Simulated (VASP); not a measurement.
# GeH (P-3m1) in VASP: settings compared, part 3 of 3

VASP 6.6.1.

## Step 5: Phonons, PBE+D3(BJ)

This run uses another cell than the first one, of 16.88 Å³/atom, 0.957 times its volume.

Contents of POSCAR:

```
GeH
1.0
    4.0485780000      0.0000000000      0.0000000000
   -2.0242890000      3.5061710000      0.0000000000
    0.0000000000      0.0000000000      4.7559910000
Ge H
2 2
Direct
    0.3333330000      0.6666670000      0.5763170000
    0.6666670000      0.3333330000      0.4236830000
    0.3333330000      0.6666670000      0.9012580000
    0.6666670000      0.3333330000      0.0987420000
```

Contents of INCAR.step1:

```
ALGO = Normal
EDIFF = 1E-8
EDIFFG = -0.002
ENCUT = 600
GGA = PE
IBRION = 2
ISIF = 3
ISMEAR = 0
IVDW = 12
LASPH = True
LCHARG = False
LREAL = False
LWAVE = False
NELM = 80
NSW = 40
PREC = Accurate
SIGMA = 0.05
```

Contents of INCAR.step2:

```
ALGO = Normal
EDIFF = 1E-8
ENCUT = 600
GGA = PE
IBRION = 6
ISIF = 2
ISMEAR = 0
IVDW = 12
LASPH = True
LCHARG = False
LREAL = False
LWAVE = False
NELM = 80
NFREE = 2
NSW = 1
POTIM = 0.015
PREC = Accurate
SIGMA = 0.05
```

Contents of KPOINTS:

```
k-points
0
Gamma
  9 9 6
```

Potentials or basis: VASP PAW PBE potentials, release 64 (Ge_d, H).

Run with:

```sh
> cat potpaw_PBE.64/Ge_d/POTCAR potpaw_PBE.64/H/POTCAR > POTCAR
> cp INCAR.step1 INCAR
> mpirun -np 1 vasp_std > vasp.out
> cp CONTCAR POSCAR
> cp INCAR.step2 INCAR
> mpirun -np 1 vasp_std > vasp.out
```

OUTCAR:

```text
EDIFF = 1E-8
   ENCUT = 600
   GGA = PE
   IBRION = 6
   ISIF = 2
   ISMEAR = 0
   IVDW = 12
   LASPH = True
   LREAL = False
   NELM = 80
   NFREE = 2
   NSW = 1
   POTIM = 0.015
   PREC = Accurate
 IVDW          = 12

 ion  position               nearest neighbor table
   1  0.333  0.667  0.576-   3 1.54   2 2.45   2 2.45   2 2.45
   2  0.667  0.333  0.424-   4 1.54   1 2.45   1 2.45   1 2.45
   3  0.333  0.667  0.898-   1 1.54
   4  0.667  0.333  0.102-   2 1.54

  LATTYP: Found a hexagonal cell.
 ALAT       =     4.0491986259
 C/A-ratio  =     1.1833555356

  Lattice vectors:

 A1 = (   4.0491986259,  -0.0000000000,   0.0000000000)
 A2 = (  -2.0245993129,   3.5067084776,  -0.0000000000)
 A3 = (   0.0000000000,   0.0000000000,   4.7916416086)

Analysis of symmetry for initial positions (statically):
=====================================================================
 Subroutine PRICEL returns:
 Original cell was already a primitive cell.

 Routine SETGRP: Setting up the symmetry group for a
 hexagonal supercell.

 Subroutine GETGRP returns: Found 12 space group operations
 (whereof 12 operations were pure point group operations)
 out of a pool of 24 trial point group operations.

The static configuration has the point symmetry D_3d.

Analysis of symmetry for dynamics (positions and initial velocities):
=====================================================================
 Subroutine PRICEL returns:
 Original cell was already a primitive cell.

 Routine SETGRP: Setting up the symmetry group for a
 hexagonal supercell.

 Subroutine GETGRP returns: Found 12 space group operations
 (whereof 12 operations were pure point group operations)
 out of a pool of 24 trial point group operations.

[... 489 lines left out ...]

 number of electron      29.9999995 magnetization

 Free energy of the ion-electron system (eV)
  ---------------------------------------------------
  ext. energy  EPLUGINS =         0.00000000
  ---------------------------------------------------
  free energy    TOTEN  =       -15.36466939 eV

  energy without entropy =      -15.36466939  energy(sigma->0) =      -15.36466939

 E-fermi :   1.9922     XC(G=0):  -8.4256

 val. band max:        1.7024899092   @ k =   0.0000   0.0000   0.5000
 cond. band min:       2.5012233099   @ k =   0.0000   0.0000   0.5000
 fundamental gap:      0.7987334007
 Fermi energy:         1.9921711296

 k-point     1 :       0.0000    0.0000    0.0000
  band No.  band energies     occupation
      1     -22.3358      2.00000
      2     -22.3358      2.00000
      3     -22.2649      2.00000
      4     -22.2649      2.00000
      5     -22.2407      2.00000
      6     -22.1889      2.00000
[... 505 lines left out ...]
      6     -22.1713      2.00000
[... 11 lines left out ...]
     18       6.8304      0.00000
     19       7.6056      0.00000

 [... further k-points ...]

------------------------ aborting loop because EDIFF is reached ----------------------------------------

 Edisp (eV)   -0.54517

 E8    (eV) :    -0.2158
[... 27 lines left out ...]
  FREE ENERGIE OF THE ION-ELECTRON SYSTEM (eV)
  ---------------------------------------------------
  free  energy   TOTEN  =       -15.9098431531 eV

  energy  without entropy=      -15.9098431531  energy(sigma->0) =      -15.90984315

 INTERNAL STRAIN TENSORS FROM DISPLACED ATOMS
 ============================================

 INTERNAL STRAIN TENSOR FOR ION    1 for displacements in x,y,z  (eV/Angst):
          X           Y           Z          XY          YZ          ZX
  --------------------------------------------------------------------------------
  x    -0.00000     0.00000    -0.00000    -7.83600     0.00000    -5.81485
  y    -7.83600     7.83600     0.00000     0.00000    -5.81484     0.00000
  z    -5.81306    -5.81306    17.13729     0.00000     0.00000     0.00000

 INTERNAL STRAIN TENSOR FOR ION    4 for displacements in x,y,z  (eV/Angst):
          X           Y           Z          XY          YZ          ZX
  --------------------------------------------------------------------------------
  x     0.00000    -0.00000    -0.00000     0.38122     0.00000     2.35809
  y     0.38122    -0.38122     0.00000    -0.00000     2.35809    -0.00000
  z    -0.83427    -0.83427    23.01697     0.00000     0.00000     0.00000

 Eigenvectors and eigenvalues of the dynamical matrix
 ----------------------------------------------------

   1 f  =   60.998783 THz   383.266659 2PiTHz 2034.700396 cm-1   252.270584 meV
             X         Y         Z           dx          dy          dz
     -0.000002  2.337807  2.760076     0.000000    0.000000    0.076125
      2.024601  1.168902  2.031565    -0.000000   -0.000000   -0.076125
     -0.000002  2.337807  4.305051    -0.000000   -0.000000   -0.702997
      2.024601  1.168902  0.486590     0.000000    0.000000    0.702997
[... 71 lines left out ...]
  12 f/i=    0.003051 THz     0.019169 2PiTHz    0.101764 cm-1     0.012617 meV
             X         Y         Z           dx          dy          dz
     -0.000002  2.337807  2.760076    -0.702092   -0.017336    0.000000
      2.024601  1.168902  2.031565    -0.702092   -0.017336    0.000000
     -0.000002  2.337807  4.305051    -0.082234   -0.002031    0.000000
      2.024601  1.168902  0.486590    -0.082234   -0.002031    0.000000

 ELASTIC MODULI CONTR FROM IONIC RELAXATION (kBar)
 Direction    XX          YY          ZZ          XY          YZ          ZX
 --------------------------------------------------------------------------------
 XX        -231.9442     48.1574     -8.1562      0.0000   -150.9993      0.0000
 YY          48.1574   -231.9440     -8.1562     -0.0000    150.9993      0.0000
 ZZ          -8.1562     -8.1562  -1709.7631     -0.0000     -0.0000     -0.0000
 XY           0.0000     -0.0000     -0.0000   -140.0508      0.0000   -150.9994
 YZ        -150.9993    150.9993     -0.0000      0.0000   -271.4951      0.0000
 ZX           0.0000      0.0000     -0.0000   -150.9994      0.0000   -271.4956
 --------------------------------------------------------------------------------
```

OSZICAR.step1:

```text
N       E                     dE             d eps       ncg     rms          rms(c)
DAV:   1     0.215673542289E+03    0.21567E+03   -0.17748E+04  2424   0.403E+03
[... 213 lines left out ...]
DAV:   1    -0.153662143127E+02   -0.38427E-03   -0.16348E-03  3042   0.744E-01    0.530E-02
DAV:   2    -0.153661635077E+02    0.50805E-04   -0.20420E-04  3089   0.241E-01    0.266E-02
DAV:   3    -0.153661444864E+02    0.19021E-04   -0.45612E-05  3146   0.113E-01    0.685E-03
DAV:   4    -0.153661429093E+02    0.15771E-05   -0.49693E-06  2887   0.352E-02    0.424E-03
DAV:   5    -0.153661420999E+02    0.80931E-06   -0.42852E-07  3214   0.105E-02    0.129E-03
DAV:   6    -0.153661420745E+02    0.25472E-07   -0.21468E-08  1825   0.212E-03    0.533E-04
DAV:   7    -0.153661420211E+02    0.53371E-07   -0.63873E-09  1298   0.164E-03    0.881E-05
DAV:   8    -0.153661420246E+02   -0.34479E-08   -0.92581E-10  1193   0.433E-04
  21 F= -.15911436E+02 E0= -.15911436E+02  d E =-.291345E-05
```

Run time: 15 min. Hardware: 1 thread of Intel Xeon Platinum 8559C (Emerald Rapids), shared host; peak memory 0.65 GiB.

Results:

```
Relaxed volume                                          : 17.01 Å³/atom
Relaxed cell                                            : a = 4.049 Å, b = 4.049 Å, c = 4.792 Å, α = 90.00°, β = 90.00°, γ = 120.00°
Space group after relaxing (to 0.05 Å)                  : P-3m1 (No. 164)
Highest phonon frequency at Γ, LO-TO splitting left out : 2035 cm⁻¹
Dispersion energy per atom                              : -0.136 eV
```

The path:
```tsv
step	energy change (eV)	largest force (eV/Å)	pressure (GPa)	volume (Å³)
1	0.0000	0.0215	0.07	67.51
2	0.0000	0.0157	0.04	67.58
3	0.0000	0.0051	0.05	67.56
4	0.0000	0.0084	0.00	67.62
5	0.0000	0.0112	-0.02	67.64
6	0.0000	0.0102	-0.02	67.64
7	-0.0001	0.0093	-0.01	67.65
8	-0.0001	0.0095	-0.01	67.71
9	-0.0001	0.0231	-0.02	67.82
10	-0.0001	0.0199	-0.02	67.83
11	-0.0001	0.0105	-0.02	67.85
12	-0.0002	0.0183	-0.01	67.89
13	-0.0002	0.0152	-0.01	67.88
14	-0.0002	0.0119	0.00	67.89
15	-0.0002	0.0085	0.01	67.91
16	-0.0002	0.0026	0.05	67.93
17	-0.0002	0.0010	0.03	67.96
18	-0.0002	0.0046	0.02	67.99
19	-0.0002	0.0115	0.00	68.04
20	-0.0002	0.0070	0.02	68.00
21	-0.0002	0.0020	-0.01	68.04
```

Final structure:
```
CELL_PARAMETERS angstrom
4.04920 0.00000 0.00000
-2.02460 3.50671 0.00000
0.00000 0.00000 4.79164
ATOMIC_POSITIONS crystal
Ge 0.33333 0.66667 0.57602
Ge 0.66667 0.33333 0.42398
H 0.33333 0.66667 0.89845
H 0.66667 0.33333 0.10155
```

Phonon frequencies in cm⁻¹ (negative: imaginary):
| q point | frequencies |
| --- | --- |
| (0.000, 0.000, 0.000) | 0 0 0 223 291 291 451 451 681 681 2016 2035 |
